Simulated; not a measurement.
What does the program print for the nuclei with this input?

The cell is an entry of the Crystallography Open Database (COD), its atoms then relaxed with PBE in this cell.

```yaml
crystal:
  lattice:
    - [0.0, 5.2855, 5.2855]
    - [5.2855, 0.0, 5.2855]
    - [5.2855, 5.2855, 0.0]
  atoms:
    - { symbol: Cs, position: [0.25, 0.25, 0.25] }
    - { symbol: Cs, position: [0.75, 0.75, 0.75] }
    - { symbol: Li, position: [0.5, 0.5, 0.5] }
    - { symbol: Fe, position: [0.0, 0.0, 0.0], spin: 3.0 }
    - { symbol: C, position: [0.8200152947, 0.1799847053, 0.1799847053] }
    - { symbol: C, position: [0.1799847053, 0.8200152947, 0.1799847053] }
    - { symbol: C, position: [0.1799847053, 0.8200152947, 0.8200152947] }
    - { symbol: C, position: [0.8200152947, 0.1799847053, 0.8200152947] }
    - { symbol: C, position: [0.1799847053, 0.1799847053, 0.8200152947] }
    - { symbol: C, position: [0.8200152947, 0.8200152947, 0.1799847053] }
    - { symbol: "N", position: [0.7090413892, 0.2909586108, 0.2909586108] }
    - { symbol: "N", position: [0.2909586108, 0.7090413892, 0.2909586108] }
    - { symbol: "N", position: [0.2909586108, 0.7090413892, 0.7090413892] }
    - { symbol: "N", position: [0.7090413892, 0.2909586108, 0.7090413892] }
    - { symbol: "N", position: [0.2909586108, 0.2909586108, 0.7090413892] }
    - { symbol: "N", position: [0.7090413892, 0.7090413892, 0.2909586108] }
magnetization:
  spin_polarized: true
kpoints:
  mp_grid: { grid: [6, 6, 6] }
scf:
  occupations: { method: fermi_dirac, width: 0.05 }
hamiltonian:
  xc: r2scan
  pseudopotentials: { kind: paw }
output:
  forces: true
  stress: true
  populations: true
  efg:
    quadrupole_moments_barn: { Cs: -0.00343, Li: -0.0401, Fe: 0.16, "N": 0.02044 }
    contact_densities: true
```

The quadrupole moment typed for Fe is that of the 14.4 keV Mössbauer state of ⁵⁷Fe; the ground state has I = 1/2 and no quadrupole moment.

```sh
dft run input.yaml --threads 1 --pin off --max-ram 3072MiB --backend cpu --events-out ev --progress --plain --runs-dir out
```

Of the output, the block on the nuclei alone is shown; the set-up, the SCF iterations, energies, forces and stress are cut. One atom of each set with nearly equal values is shown.

```
--- PAW observables at the nuclei: V_zz in 10²¹ V/m², potentials from the cell's mean, atoms counted from 1 ---
  atom   1  Cs V_zz =    -0.000000   η = 0.0000   by run symmetry: forbidden   C_q = +0.0000 MHz
            electrostatic potential = -9370.010286 V   contact ρ = 1899485.473603 e/Å³   contact ρ_s (e/Å³): all electrons +0.018893, valence +0.012916
  atom   3  Li V_zz =    +0.000000   η = 0.0000   by run symmetry: forbidden   C_q = -0.0000 MHz
            electrostatic potential = -167.924515 V   contact ρ = 93.926724 e/Å³   contact ρ_s (e/Å³): all electrons -0.003433, valence -0.003045
  atom   4  Fe V_zz =    -0.000000   η = 0.0000   by run symmetry: forbidden   C_q = -0.0000 MHz
            electrostatic potential = -3197.505782 V   contact ρ = 100483.543687 e/Å³   contact ρ_s (e/Å³): all electrons -0.378511, valence +1.794645
  atom   5  C  V_zz =    -5.589483   η = 0.0000   by run symmetry: allowed
            electrostatic potential = -410.722436 V   contact ρ = 868.945367 e/Å³   contact ρ_s (e/Å³): all electrons -0.167384, valence -0.180416
  atom  11  N  V_zz =    -7.908448   η = 0.0000   by run symmetry: allowed   C_q = -3.9086 MHz
            electrostatic potential = -510.339205 V   contact ρ = 1414.877061 e/Å³   contact ρ_s (e/Å³): all electrons +0.030565, valence +0.065625
```

Hardware: 1 thread of Arm Neoverse V2 (aarch64; 8 cores open to the job, memory cap 3.0 GiB, no GPU), a shared host with a load of 0.5 a core. Wall time 5.8 min, CPU time 5.8 min, peak memory 2.2 GiB.

The largest force is 0.9 eV/Å, so the atoms aren't at the calculated equilibrium and relaxing them would move these values. The program didn't check the stability of this electronic state in full, so a lower one may lie near. The run finds no gap above 0.1 eV (a metal, or nearly one), so the gradients can move by 10 % or more with the k-mesh. Semilocal functionals can leave a metal where correlation in the d or f shell opens a gap in the real compound, and that would change the values at and beside Fe. The database entry as given showed forces above 3 eV/Å or a pressure above 30 GPa, though relaxing it moves no atom far. The run lost most of its start moments on Fe; a state with other moments may lie lower. All moments are parallel here, as the start or the cell imposes; many such compounds order antiparallel, where fields and spin densities carried over to other atoms largely cancel. The magnetic order is the one that the run reached from its start moments, not necessarily the measured one.
